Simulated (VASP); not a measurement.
# Sr3SnO (Pm-3m) in VASP: further runs

Runs on Sr3SnO. Level: PBEsol. Tasks: single point.

Program: VASP 6.6.1. These are calculated values, not measurements. Logs are shortened: lines on timing, memory, paths and dates and some standing lists are left out, and cuts for length are marked.

## 1. The crystal as given

Symmetry: Pm-3m, No. 221, cubic system. Conventional cell: a = 5.090 Å, b = 5.090 Å, c = 5.090 Å, α = 90.00°, β = 90.00°, γ = 90.00°. Around Sn (site symmetry m-3m) lie 12 Sr at 3.60 Å. Around O (site symmetry m-3m) lie 6 Sr at 2.55 Å. Sr (site symmetry 4/mmm) is surrounded by 2 O at 2.55 Å.

The cell was built by a generator and isn't the measured one.

## 2. Single point, PBEsol

INCAR

```
PREC = Accurate ; ENCUT = 520
EDIFF = 1E-7 ; ISMEAR = 0
SIGMA = 0.05 ; LREAL = False
LASPH = True ; NELM = 100
ALGO = Normal ; ISIF = 2
LWAVE = False ; LCHARG = False
GGA = PS ; NBANDS = 33
```

KPOINTS

```
regular mesh
0
Gamma
  4 4 4
```

POSCAR

```
Sr3SnO
1.0
    5.0900280109      0.0000000000      0.0000000000
    0.0000000000      5.0900280109      0.0000000000
    0.0000000000      0.0000000000      5.0900280109
Sn O Sr
1 1 3
Direct
    0.0000000000      0.0000000000      0.0000000000
    0.5000000000      0.5000000000      0.5000000000
    0.5000000000      0.5000000000      0.0000000000
    0.5000000000      0.0000000000      0.5000000000
    0.0000000000      0.5000000000      0.5000000000
```

Potentials or basis: VASP PAW PBE potentials, release 64 (Sn_d, O, Sr_sv).

Started as:

```console
$ cat potpaw_PBE.64/Sn_d/POTCAR potpaw_PBE.64/O/POTCAR potpaw_PBE.64/Sr_sv/POTCAR > POTCAR
$ mpirun -np 1 vasp_std > vasp.out
```

OUTCAR:

```text
PREC = Accurate
   ENCUT = 520
   EDIFF = 1E-7
   ISMEAR = 0
   LREAL = False
   LASPH = True
   NELM = 100
   ISIF = 2
   GGA = PS

 ion  position               nearest neighbor table
   1  0.000  0.000  0.000-   3 3.60   4 3.60   5 3.60   4 3.60   5 3.60   3 3.60   5 3.60   5 3.60
                             3 3.60   4 3.60   4 3.60   3 3.60
   2  0.500  0.500  0.500-   3 2.55   4 2.55   5 2.55   3 2.55   4 2.55   5 2.55
   3  0.500  0.500  0.000-   2 2.55   2 2.55   4 3.60   5 3.60   1 3.60   4 3.60   5 3.60   1 3.60
                             4 3.60   4 3.60   1 3.60   5 3.60   5 3.60   1 3.60
   4  0.500  0.000  0.500-   2 2.55   2 2.55   3 3.60   5 3.60   1 3.60   3 3.60   1 3.60   3 3.60
                             5 3.60   3 3.60   1 3.60   5 3.60   1 3.60   5 3.60
   5  0.000  0.500  0.500-   2 2.55   2 2.55   3 3.60   4 3.60   1 3.60   3 3.60   1 3.60   4 3.60
                             1 3.60   1 3.60   3 3.60   4 3.60   3 3.60   4 3.60

  LATTYP: Found a simple cubic cell.
 ALAT       =     5.0900280109

  Lattice vectors:

 A1 = (   5.0900280109,   0.0000000000,   0.0000000000)
 A2 = (   0.0000000000,   5.0900280109,   0.0000000000)
 A3 = (   0.0000000000,   0.0000000000,   5.0900280109)

Analysis of symmetry for initial positions (statically):
=====================================================================
 Subroutine PRICEL returns:
 Original cell was already a primitive cell.

 Routine SETGRP: Setting up the symmetry group for a
 simple cubic supercell.

 Subroutine GETGRP returns: Found 48 space group operations
 (whereof 48 operations were pure point group operations)
 out of a pool of 48 trial point group operations.

The static configuration has the point symmetry O_h .

Analysis of symmetry for dynamics (positions and initial velocities):
=====================================================================
 Subroutine PRICEL returns:
 Original cell was already a primitive cell.

 Routine SETGRP: Setting up the symmetry group for a
 simple cubic supercell.

 Subroutine GETGRP returns: Found 48 space group operations
 (whereof 48 operations were pure point group operations)
 out of a pool of 48 trial point group operations.

The dynamic configuration has the point symmetry O_h .

 Subroutine INISYM returns: Found 48 space group operations
 (whereof 48 operations are pure point group operations),
 and found     1 'primitive' translations

----------------------------------------------------------------------------------------

                                     Primitive cell

  volume of cell :     131.8744

  direct lattice vectors                    reciprocal lattice vectors
     5.090028011  0.000000000  0.000000000     0.196462573  0.000000000  0.000000000
     0.000000000  5.090028011  0.000000000     0.000000000  0.196462573  0.000000000
     0.000000000  0.000000000  5.090028011     0.000000000  0.000000000  0.196462573

  length of vectors
     5.090028011  5.090028011  5.090028011     0.196462573  0.196462573  0.196462573

  position of ions in fractional coordinates (direct lattice)
     0.000000000  0.000000000  0.000000000
     0.500000000  0.500000000  0.500000000
     0.500000000  0.500000000  0.000000000
     0.500000000  0.000000000  0.500000000
     0.000000000  0.500000000  0.500000000

  ion indices of the primitive-cell ions
   primitive index   ion index
                 1           1
                 2           2
                 3           3
                 4           4
                 5           5

----------------------------------------------------------------------------------------

 KPOINTS: regular mesh

Automatic generation of k-mesh.
 Grid dimensions read from file:
 generate k-points for:    4    4    4

 Generating k-lattice:

  Cartesian coordinates                     Fractional coordinates (reciprocal lattice)
     0.049115643  0.000000000  0.000000000     0.250000000  0.000000000  0.000000000
     0.000000000  0.049115643  0.000000000     0.000000000  0.250000000  0.000000000
     0.000000000  0.000000000  0.049115643     0.000000000  0.000000000  0.250000000

  Length of vectors
     0.049115643  0.049115643  0.049115643

  Shift w.r.t. Gamma in fractional coordinates (k-lattice)
     0.000000000  0.000000000  0.000000000

 Subroutine IBZKPT returns following result:
 ===========================================

 Found     10 irreducible k-points:

 Following reciprocal coordinates:
            Coordinates               Weight
  0.000000  0.000000  0.000000      1.000000
  0.250000  0.000000  0.000000      6.000000
  0.500000  0.000000  0.000000      3.000000
  0.250000  0.250000  0.000000     12.000000
  0.500000  0.250000  0.000000     12.000000
  0.500000  0.500000  0.000000      3.000000
  0.250000  0.250000  0.250000      8.000000
  0.500000  0.250000  0.250000     12.000000
  0.500000  0.500000  0.250000      6.000000
  0.500000  0.500000  0.500000      1.000000
   k-points           NKPTS =     10   k-points in BZ     NKDIM =     10   number of bands    NBANDS=     33
   number of dos      NEDOS =    301   number of ions     NIONS =      5
   total plane-waves  NPLWV =  64000
   dimension x,y,z NGX =    40 NGY =   40 NGZ =   40
   dimension x,y,z NGXF=    80 NGYF=   80 NGZF=   80
   ions per type =               1   1   3
   NGX,Y,Z   is equivalent  to a cutoff of  13.06, 13.06, 13.06 a.u.
   NGXF,Y,Z  is equivalent  to a cutoff of  26.13, 26.13, 26.13 a.u.
 SYSTEM =  unknown system
   PREC   = accura    normal or accurate (medium, high low for compatibility)
   ISTART =      0    job   : 0-new  1-cont  2-samecut
   ICHARG =      2    charge: 1-file 2-atom 10-const
   ISPIN  =      1    spin polarized calculation?
   LNONCOLLINEAR =      F non collinear calculations
   LSORBIT =      F    spin-orbit coupling
   LASPH  =      T    aspherical Exc in radial PAW
   ENCUT  =  520.0 eV  38.22 Ry    6.18 a.u.   9.46  9.46  9.46*2*pi/ulx,y,z
   NELM   =    100;   NELMIN=  2; NELMDL= -5     # of ELM steps
   EDIFF  = 0.1E-06   stopping-criterion for ELM
   LREAL  =      F    real-space projection
   EDIFFG = 0.1E-05   stopping-criterion for IOM
   NSW    =      0    number of steps for IOM
   IBRION =     -1    ionic relax: 0-MD 1-quasi-New 2-CG
   NFREE  =      0    steps in history (QN), initial steepest desc. (CG)
   ISIF   =      2    stress and relaxation
   ISYM   =      2    0-nonsym 1-usesym 2-fastsym
   POTIM  = 0.5000    time-step for ionic-motion
   TEBEG  =    0.0;   TEEND  =   0.0 temperature during run
   PSTRESS=    0.0 pullay stress
   NELECT =      50.0000    total number of electrons
   NUPDOWN=      -1.0000    fix difference up-down
   EMIN   =  10.00;   EMAX   =-10.00  energy-range for DOS
   EFERMI =   0.00;   METHOD = LEGACY
   ISMEAR =     0;   SIGMA  =   0.05  broadening in eV -4-tet -1-fermi 0-gaus
   EFERMI_NEDOS =   21; number of points for ismear=-14 and -15
   IALGO  =     38    algorithm
   IMIX   =      4    mixing-type and parameters
     AMIX     =   0.40;   BMIX     =  1.00
     AMIX_MAG =   1.60;   BMIX_MAG =  1.00
  volume/ion in A,a.u.               =      26.37       177.99
  Fermi-wavevector in a.u.,A,eV,Ry     =   1.184890  2.239117 19.102091  1.403964
  Thomas-Fermi vector in A             =   2.321095
   LORBIT       =      0    0 simple, 1 ext, 2 COOP (PROOUT), +10 PAW based schemes
   GGA     = PS    functional components
   LHFCALC =     F    Hartree Fock is set to
   AEXX    =    0.0000 exact exchange contribution
   IVDW    =     0    specifies the selected vdW correction
   LEPSILON=     F    determine dielectric tensor
   LRPA    =     F    only Hartree local field effects (RPA)
 non-spin polarized calculation
 Gauss-broadening in eV      SIGMA  =   0.05
  energy-cutoff  :      520.00
  volume of cell :      131.87
 maximum number of plane-waves:      3575
 NGX is ok and might be reduce to    40
   NGX = 19   NGY = 19   NGZ = 19

 number of electron      50.0000018 magnetization

 Free energy of the ion-electron system (eV)
  ---------------------------------------------------
  ext. energy  EPLUGINS =         0.00000000
  ---------------------------------------------------
  free energy    TOTEN  =       -22.79218137 eV

  energy without entropy =      -22.79097620  energy(sigma->0) =      -22.79157878

 E-fermi :   4.5186     XC(G=0):  -9.5796

 val. band max:        4.2034380574   @ k =   0.0000   0.0000   0.0000
 cond. band min:       4.5338240614   @ k =   0.0000   0.0000   0.0000
 fundamental gap:      0.3303860040
 Fermi energy:         4.5185955501

 k-point     1 :       0.0000    0.0000    0.0000
  band No.  band energies     occupation
      1     -31.3692      2.00000
      2     -31.2292      2.00000
      3     -31.2292      2.00000
      4     -15.9732      2.00000
      5     -15.9732      2.00000
      6     -15.9732      2.00000
[... 25 lines left out ...]
     32       8.4920      0.00000
     33       8.5686      0.00000

 k-point     2 :       0.2500    0.0000    0.0000
  band No.  band energies     occupation
      1     -31.3512      2.00000
      2     -31.2465      2.00000
      3     -31.2290      2.00000
      4     -15.9759      2.00000
      5     -15.9759      2.00000
      6     -15.9732      2.00000
[... 25 lines left out ...]
     32       7.8402      0.00000
     33       8.7003      0.00000

 k-point     3 :       0.5000    0.0000    0.0000
  band No.  band energies     occupation
      1     -31.3226      2.00000
      2     -31.2744      2.00000
      3     -31.2287      2.00000
      4     -15.9785      2.00000
      5     -15.9785      2.00000
      6     -15.9731      2.00000
[... 25 lines left out ...]
     32       7.6899      0.00000
     33       8.0085      0.00000

 k-point     4 :       0.2500    0.2500    0.0000
  band No.  band energies     occupation
      1     -31.3351      2.00000
      2     -31.2516      2.00000
      3     -31.2388      2.00000
      4     -15.9764      2.00000
      5     -15.9758      2.00000
      6     -15.9756      2.00000
[... 25 lines left out ...]
     32       8.0440      0.00000
     33       8.5397      0.00000

 k-point     5 :       0.5000    0.2500    0.0000
  band No.  band energies     occupation
      1     -31.3084      2.00000
      2     -31.2741      2.00000
      3     -31.2420      2.00000
      4     -15.9782      2.00000
      5     -15.9766      2.00000
      6     -15.9756      2.00000
[... 25 lines left out ...]
     32       7.6504      0.00000
     33       8.3633      0.00000

 k-point     6 :       0.5000    0.5000    0.0000
  band No.  band energies     occupation
      1     -31.2756      2.00000
      2     -31.2738      2.00000
      3     -31.2738      2.00000
      4     -15.9780      2.00000
      5     -15.9780      2.00000
      6     -15.9748      2.00000
[... 25 lines left out ...]
     32       7.7629      0.00000
     33       8.3408      0.00000

 k-point     7 :       0.2500    0.2500    0.2500
  band No.  band energies     occupation
      1     -31.3216      2.00000
      2     -31.2514      2.00000
      3     -31.2514      2.00000
      4     -15.9765      2.00000
      5     -15.9759      2.00000
      6     -15.9759      2.00000
[... 25 lines left out ...]
     32       8.4920      0.00000
     33       8.4953      0.00000

 k-point     8 :       0.5000    0.2500    0.2500
  band No.  band energies     occupation
      1     -31.2981      2.00000
      2     -31.2739      2.00000
      3     -31.2511      2.00000
      4     -15.9766      2.00000
      5     -15.9758      2.00000
      6     -15.9758      2.00000
[... 25 lines left out ...]
     32       8.1109      0.00000
     33       8.2256      0.00000

 k-point     9 :       0.5000    0.5000    0.2500
  band No.  band energies     occupation
      1     -31.2745      2.00000
      2     -31.2736      2.00000
      3     -31.2736      2.00000
      4     -15.9757      2.00000
      5     -15.9757      2.00000
      6     -15.9743      2.00000
[... 25 lines left out ...]
     32       8.1947      0.00000
     33       8.4724      0.00000

 k-point    10 :       0.5000    0.5000    0.5000
  band No.  band energies     occupation
      1     -31.2734      2.00000
      2     -31.2734      2.00000
      3     -31.2734      2.00000
      4     -15.9734      2.00000
      5     -15.9734      2.00000
      6     -15.9734      2.00000
[... 25 lines left out ...]
     32       8.0446      0.00000
     33       9.1668      0.00000

------------------------ aborting loop because EDIFF is reached ----------------------------------------

  FORCE on cell =-STRESS in cart. coord.  units (eV):
  Direction    XX          YY          ZZ          XY          YZ          ZX
  --------------------------------------------------------------------------------------
  -------------------------------------------------------------------------------------
  Total        0.1896597      0.1896597      0.1896597      0.0000000      0.0000000     -0.0000000
  in kB        2.3042265      2.3042265      2.3042265      0.0000000      0.0000000     -0.0000000
  external PRESSURE =       2.3042265 kB  Pullay stress =       0.0000000 kB

 VOLUME and BASIS-vectors are now :
 -----------------------------------------------------------------------------
  energy-cutoff  :      520.00
  volume of cell :      131.87
      direct lattice vectors                 reciprocal lattice vectors
     5.090028011  0.000000000  0.000000000     0.196462573  0.000000000  0.000000000
     0.000000000  5.090028011  0.000000000     0.000000000  0.196462573  0.000000000
     0.000000000  0.000000000  5.090028011     0.000000000  0.000000000  0.196462573

 POSITION                                       TOTAL-FORCE (eV/Angst)
 -----------------------------------------------------------------------------------
      0.00000      0.00000      0.00000         0.000000      0.000000      0.000000
      2.54501      2.54501      2.54501         0.000000      0.000000      0.000000
      2.54501      2.54501      0.00000         0.000000      0.000000      0.000000
      2.54501      0.00000      2.54501         0.000000      0.000000      0.000000
      0.00000      2.54501      2.54501         0.000000      0.000000      0.000000
 -----------------------------------------------------------------------------------
    total drift:                                0.000000      0.000000     -0.000000

  FREE ENERGIE OF THE ION-ELECTRON SYSTEM (eV)
  ---------------------------------------------------
  free  energy   TOTEN  =       -22.7921813705 eV

  energy  without entropy=      -22.7909761958  energy(sigma->0) =      -22.79157878
```

It took 60 s on 1 thread of AMD EPYC 7R13 (Zen 3), shared host; peak memory 0.22 GiB.

What came out:

```yaml
Free_energy: -22.7922 eV
Pressure: 0.2 GPa
Band_gap_on_the_k_mesh: none (metal or under the smearing width)
```

Levels at points of the mesh, in eV from the Fermi level:
| k point | band 21 | band 22 | band 23 | band 24 | band 25 | band 26 | band 27 | band 28 | band 29 | band 30 |
| --- | --- | --- | --- | --- | --- | --- | --- | --- | --- | --- |
| (0.00, 0.00, 0.00) | -3.63 | -3.63 | -0.32 | -0.32 | 0.02 | 0.02 | 0.02 | 0.41 | 0.41 | 0.41 |
| (0.50, 0.00, 0.00) | -3.77 | -3.77 | -3.06 | -0.97 | -0.97 | 0.92 | 1.01 | 2.21 | 2.32 | 2.67 |
| (0.50, 0.50, 0.00) | -4.99 | -3.91 | -2.12 | -2.12 | -1.28 | 1.54 | 2.12 | 2.12 | 2.15 | 2.15 |
| (0.50, 0.50, 0.50) | -5.14 | -5.14 | -1.15 | -1.15 | -1.15 | 0.75 | 0.75 | 0.75 | 2.72 | 2.72 |

Caveat: the PAW data sets were made with another functional, which shifts forces and pressure a little.

## 3. Single point, PBEsol

This run uses another cell than the first one, of 27.06 Å³/atom, 1.026 times its volume.

INCAR

```
SYSTEM = Sr3SnO
ALGO     = Normal         ! electronic algorithm
EDIFF    = 1E-6           ! SCF threshold, eV
ENCUT    = 520            ! plane-wave cutoff, eV
GGA      = PS             ! functional
ISIF     = 2              ! what is computed and relaxed
ISMEAR   = 0              ! smearing method
LASPH    = .TRUE.         ! aspherical terms in the spheres
LCHARG   = .FALSE.        ! write CHGCAR
LREAL    = .FALSE.        ! projectors in reciprocal space
LWAVE    = .FALSE.        ! write WAVECAR
NBANDS   = 33             ! bands
NELM     = 100            ! most SCF steps
PREC     = Accurate       ! precision mode
SIGMA    = 0.05           ! smearing width, eV
```

KPOINTS

```
k-points
0
G
  4 4 4
  0 0 0
```

Edit POSCAR of step 2 so:

```diff
@@ -2,5 +2,5 @@
 1.0
-    5.0900280109      0.0000000000      0.0000000000
-    0.0000000000      5.0900280109      0.0000000000
-    0.0000000000      0.0000000000      5.0900280109
+    5.1334224808      0.0000000000      0.0000000000
+    0.0000000000      5.1334224808      0.0000000000
+    0.0000000000      0.0000000000      5.1334224808
 Sn O Sr
```

Potentials or basis: VASP PAW PBE potentials, release 64 (Sn_d, O, Sr_sv).

Started as:

```console
$ cat potpaw_PBE.64/Sn_d/POTCAR potpaw_PBE.64/O/POTCAR potpaw_PBE.64/Sr_sv/POTCAR > POTCAR
$ mpirun -np 1 vasp_std > vasp.out
```

It took 37 s on 1 thread of AMD EPYC 7R13 (Zen 3), shared host; peak memory 0.22 GiB.

It converged, with:

- Free energy: -22.7848 eV
- Pressure: -1.0 GPa
- Band gap on the k mesh: none (metal or under the smearing width)

Levels at points of the mesh, in eV from the Fermi level:
| k point | band 23 | band 24 | band 25 | band 26 | band 27 | band 28 |
| --- | --- | --- | --- | --- | --- | --- |
| (0.00, 0.00, 0.00) | -0.27 | -0.27 | 0.02 | 0.02 | 0.02 | 0.47 |
| (0.50, 0.00, 0.00) | -3.00 | -0.92 | -0.92 | 0.97 | 1.03 | 2.11 |
| (0.50, 0.50, 0.00) | -2.07 | -2.07 | -1.22 | 1.47 | 2.13 | 2.13 |
| (0.50, 0.50, 0.50) | -1.14 | -1.14 | -1.14 | 0.75 | 0.75 | 0.75 |

Caveat: the PAW data sets were made with another functional, which shifts forces and pressure a little.
